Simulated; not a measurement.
Computed with DFT PBE, scalar-relativistic, plane waves, PAW. All cells share a 420 eV cutoff and Γ-centred k meshes spaced at most about 0.3 Å⁻¹ (about 0.25 or finer for metals, 2π included). No spin polarisation.

Temperature and zero-point effects are left out.

Two relaxed structures of ZrTa₃N₄:

A.

```yaml
crystal:
  lattice:
    - [2.98737, 0.00000, 0.00000]
    - [-1.49368, 2.58714, 0.00000]
    - [0.00000, 0.00000, 11.63700]
  atoms:
    - { symbol: Zr, position: [0.00000, 0.00000, 0.00000] }
    - { symbol: Ta, position: [0.00000, 0.00000, 0.50000] }
    - { symbol: Ta, position: [0.00000, 0.00000, 0.74810] }
    - { symbol: Ta, position: [0.00000, 0.00000, 0.25190] }
    - { symbol: N, position: [0.33333, 0.66667, 0.62320] }
    - { symbol: N, position: [0.33333, 0.66667, 0.37680] }
    - { symbol: N, position: [0.33333, 0.66667, 0.86612] }
    - { symbol: N, position: [0.33333, 0.66667, 0.13388] }
```

B.

```yaml
crystal:
  lattice:
    - [3.14926, 0.00000, 0.00000]
    - [0.00000, 4.44483, 0.00000]
    - [0.00000, 0.00000, 6.32296]
  atoms:
    - { symbol: Zr, position: [0.00000, 0.00000, 0.00000] }
    - { symbol: Ta, position: [0.50000, 0.50000, 0.25067] }
    - { symbol: Ta, position: [0.00000, 0.00000, 0.50000] }
    - { symbol: Ta, position: [0.50000, 0.50000, 0.74933] }
    - { symbol: N, position: [0.00000, 0.50000, 0.50000] }
    - { symbol: N, position: [0.50000, 0.00000, 0.74190] }
    - { symbol: N, position: [0.00000, 0.50000, 0.00000] }
    - { symbol: N, position: [0.50000, 0.00000, 0.25810] }
```

Question: Which is lower in energy, and by how much?

Answer: A is lower, by 112 meV/atom. A has Zr and Ta ordered on tungsten carbide sites, space group P-6m2 (No. 187), 11.2 Å³/atom and no gap on its mesh; B has Zr and Ta ordered on rock salt sites, space group Pmmm (No. 47), 11.1 Å³/atom and no gap. In A, around Zr lie 6 N at 2.32 Å, 2 Ta at 2.93 Å and 6 Zr at 2.99 Å; Ta on a site of symmetry -6m2 is surrounded by 6 N at 2.24 Å and 8 Ta at 2.89–2.99 Å; N on its first site has 6 Ta at 2.24–2.26 Å; 2 more sites not described. In B, Zr has 6 N at 2.22–2.27 Å, 2 Zr at 3.15 Å and 10 Ta at 3.15–3.16 Å; Ta on a site of symmetry mm2 has 6 N at 2.22–2.23 Å, 8 Ta at 3.15–3.17 Å and 4 Zr at 3.15 Å; around N on a site of symmetry mmm lie 6 Ta at 2.22–2.23 Å; 3 more sites not described. Both come from invented guesses.

These runs have no spin–orbit coupling, which can matter for Ta. A magnetic state wasn't ruled out in cells without spin, among them P-6m2, Pmmm. Cells relaxed within their symmetry can be saddle points.
